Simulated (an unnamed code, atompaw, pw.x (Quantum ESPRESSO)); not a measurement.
## gallium: does the PAW (atompaw) potential hold in the solid?

atompaw 4.2.0.5 input, output lines left out:

```
Ga 31
GGA-PBESOL scalarrelativistic loggrid 1500 logderivrange -3 5 201
4 4 3 0 0 0
4 1 1
0 0 0
c
c
c
v
c
c
v
v
2
2.85 2.55 2.05 1.45
y
0.45
n
y
2.1
n
y
0.15
n
bloechl besselshape
3 0 ultrasoft
```

Crystal test: bcc Ga in pw.x 7.5, no spin, 14³ k-points, Fermi–Dirac smearing 0.01 Ry, cutoffs 50/500 Ry. The lattice is a test structure that the element need not adopt, and mesh and smearing are coarse.

pw.x input:

```
&control
  calculation='scf', prefix='x', pseudo_dir='./', outdir='./tmp', tstress=.true., disk_io='low'
/
&system
  ibrav=0, nat=1, ntyp=1, ecutwfc=50, ecutrho=500, nbnd=14,
  occupations='smearing', smearing='fd', degauss=0.01
/
&electrons
  conv_thr=1e-09, mixing_beta=0.4, electron_maxstep=70
/
ATOMIC_SPECIES
Ga 1.0 Ga.UPF
CELL_PARAMETERS angstrom
  -1.65462431 1.65462431 1.65462431
  1.65462431 -1.65462431 1.65462431
  1.65462431 1.65462431 -1.65462431
ATOMIC_POSITIONS crystal
Ga 0.0000 0.0000 0.0000
K_POINTS automatic
14 14 14 0 0 0
```

```bash
pw.x < Ga.scf.in > Ga.scf.out
```

**Question.** How does the run end?

**Answer.** It converges; the pressure is -1.02 GPa against -0.58 GPa from all-electron LAPW. The largest radius (2.85 bohr) exceeds half the bond length (2.71 bohr), so the spheres overlap, which is one possible source of error among others. The log shows:

```
     kinetic-energy cutoff     =      50.0000  Ry
     charge density cutoff     =     500.0000  Ry
     scf convergence threshold =      1.0E-09
     Exchange-correlation= SLA PW PSX PSC
     number of k points=   104  Fermi-Dirac smearing, width (Ry)=  0.0100
     iteration #  1     ecut=    50.00 Ry     beta= 0.40
     total energy              =    -275.01353003 Ry
     estimated scf accuracy    <       0.00462976 Ry
     iteration #  2     ecut=    50.00 Ry     beta= 0.40
     total energy              =    -275.01303375 Ry
     estimated scf accuracy    <       0.00185238 Ry
     iteration #  3     ecut=    50.00 Ry     beta= 0.40
     total energy              =    -275.01318322 Ry
     estimated scf accuracy    <       0.00019564 Ry
     iteration #  4     ecut=    50.00 Ry     beta= 0.40
     total energy              =    -275.01320437 Ry
     estimated scf accuracy    <       0.00000111 Ry
     iteration #  5     ecut=    50.00 Ry     beta= 0.40
     total energy              =    -275.01320755 Ry
     estimated scf accuracy    <       0.00000008 Ry
     iteration #  6     ecut=    50.00 Ry     beta= 0.40
     total energy              =    -275.01320798 Ry
     estimated scf accuracy    <          5.7E-09 Ry
     iteration #  7     ecut=    50.00 Ry     beta= 0.40
     total energy              =    -275.01320798 Ry
     estimated scf accuracy    <          1.6E-09 Ry
     iteration #  8     ecut=    50.00 Ry     beta= 0.40
     the Fermi energy is    13.9334 ev
!    total energy              =    -275.01320798 Ry
     estimated scf accuracy    <          6.9E-13 Ry
     smearing contrib. (-TS)   =      -0.00177790 Ry
     The total energy is F=E-TS. E is the sum of the following terms:
     one-electron contribution =     -93.02422198 Ry
     hartree contribution      =      21.99672975 Ry
     xc contribution           =     -17.47273981 Ry
     ewald contribution        =     -98.34863955 Ry
     one-center paw contrib.   =     -88.16255849 Ry
     convergence has been achieved in   8 iterations
          total   stress  (Ry/bohr**3)                   (kbar)     P=      -10.16
```

Cost: one of the runs behind this, made with atompaw, needed 13 s on one thread of Intel Xeon Platinum 8259CL. The command was `atompaw < Ga.input > Ga.log`. The host was shared, so the time is rough.
